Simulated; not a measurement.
Computed with DFT PBE, scalar-relativistic, plane waves, PAW. Settings: cutoff 420 eV, Γ-centred meshes spaced at most about 0.3 Å⁻¹, and about 0.25 Å⁻¹ or finer for metals (2π included), Gaussian smearing. No spin polarisation.

All energies are static (0 K, no zero-point motion).

Compare these two cells of Si₃B, each relaxed at this level.

1.

```xyz
8
Lattice="1.7726 1.0234 12.1638 -1.7726 1.0234 12.1638 0.0000 -2.0469 12.1638" Properties=species:S:1:pos:R:3 pbc="T T T"
Si    0.0000    0.0000   10.6880
Si    0.0000    0.0000   28.1856
Si    0.0000    0.0000   17.0726
Si    0.0000    0.0000    8.3058
Si    0.0000    0.0000   19.4189
Si    0.0000    0.0000   25.8034
B     0.0000    0.0000   35.6497
B     0.0000    0.0000    0.8417
```

2.

```xyz
8
Lattice="3.3838 0.0000 0.0000 0.0000 7.2467 0.0000 0.0000 0.0000 5.2732" Properties=species:S:1:pos:R:3 pbc="T T T"
Si    1.6919    5.3194    0.8525
Si    1.6919    1.9273    0.8525
Si    0.0000    5.5506    4.4207
Si    0.0000    1.6961    4.4207
Si    0.0000    3.6234    3.0234
Si    1.6919    0.0000    2.2498
B     1.6919    3.6234    1.9055
B     0.0000    0.0000    3.3677
```

Question: Which would you expect to be lower, and how large is the difference?

Answer: Cell 2 is lower, by 136 meV/atom. Cell 1 has Si and B ordered on diamond sites, space group R-3m (No. 166), 16.6 Å³/atom and no gap on its mesh; cell 2 has Si and B ordered on diamond sites, space group Pmmn (No. 59), 16.2 Å³/atom and no gap. Counting Si atoms around B (those within 1.25 times the shortest such distance or 1.15 times the sum of covalent radii), cell 1 has B 3 and cell 2 has B 4. Cell 1 holds Si–Si nets (shortest 2.30 Å) and B–B pairs (shortest 1.68 Å); cell 2 holds Si–Si nets (shortest 2.38 Å). Even the lower one lies +0.16 eV/atom against the reference forms of the elements (uncorrected), so neither is stable at this level. In cell 1, Si on its first site is surrounded by 3 B at 2.14 Å and 1 Si at 2.38 Å; around Si on its second site lie 4 Si at 2.30–2.38 Å; B has 1 B at 1.68 Å and 3 Si at 2.14 Å; 1 more site not described. In cell 2, Si on a site of symmetry m has 1 B at 2.00 Å and 3 Si at 2.38–2.41 Å; Si on a site of symmetry mm2 is surrounded by 2 B at 2.03 Å and 2 Si at 2.38 Å; B is surrounded by 4 Si at 2.00–2.03 Å. Both come from invented guesses.

Cells relaxed within their symmetry can be saddle points.
